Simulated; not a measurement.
Runs of the program on TiO. Symmetry: P4/mmm, No. 123, tetragonal system. The conventional cell has a = 3.009 Å, b = 3.009 Å, c = 3.680 Å, α = 90.00°, β = 90.00°, γ = 90.00°. Around Ti (site symmetry 4/mmm) lie 2 O at 1.84 Å. Around O (site symmetry 4/mmm) lie 2 Ti at 1.84 Å. The cell was built by a generator and needn't be a form met in nature.

```csv
share of exact exchange,gap on the mesh (eV),pressure (GPa)
0.3,0.23,-4.7
0.5,(a),-7.6
0.15,none,(b)
0.1,none,-1.2
0.4,0.70,-6.2
0.2,none,(c)
0.25,none,-4.1
0.05,none,-0.4
```

Alike in all rows: task single point; level HSE06 form with a typed share of exact exchange; potentials or basis built-in PAW; no spin polarisation; cell as given; k mesh 5 × 5 × 4; cutoff (eV) 420; smearing fermi-dirac 0.05 eV; the mesh is coarse, so values aren't converged.

Problem. Estimate the missing entries.

Solution. (a) 1.13; (b) -2.0; (c) -2.8.

Caveats: all runs use coarse meshes; the PAW data sets come from PBE, with cores solved anew for the run's functional, which leaves a small shift of forces and pressure; the thresholds are loose for stress; odd divisions of the mesh miss points on the zone boundary, where band edges often lie, so the gap on the mesh can be too wide (some runs).

A k mesh can miss the band edges.

A gap of «none» marks a metal or a gap under the smearing width.

Cost: 8 timed runs behind this (inputs of 2 atoms) needed 20 to 26 s of wall time each (median 22 s), on one thread of Intel Xeon at 2.3 GHz. Launch command: `dft run input.yaml --threads 1 --pin off --max-ram 3584MiB --backend cpu --events-out ev --progress --plain --runs-dir out`. The hosts were shared, so the times are rough. The program was a development build.
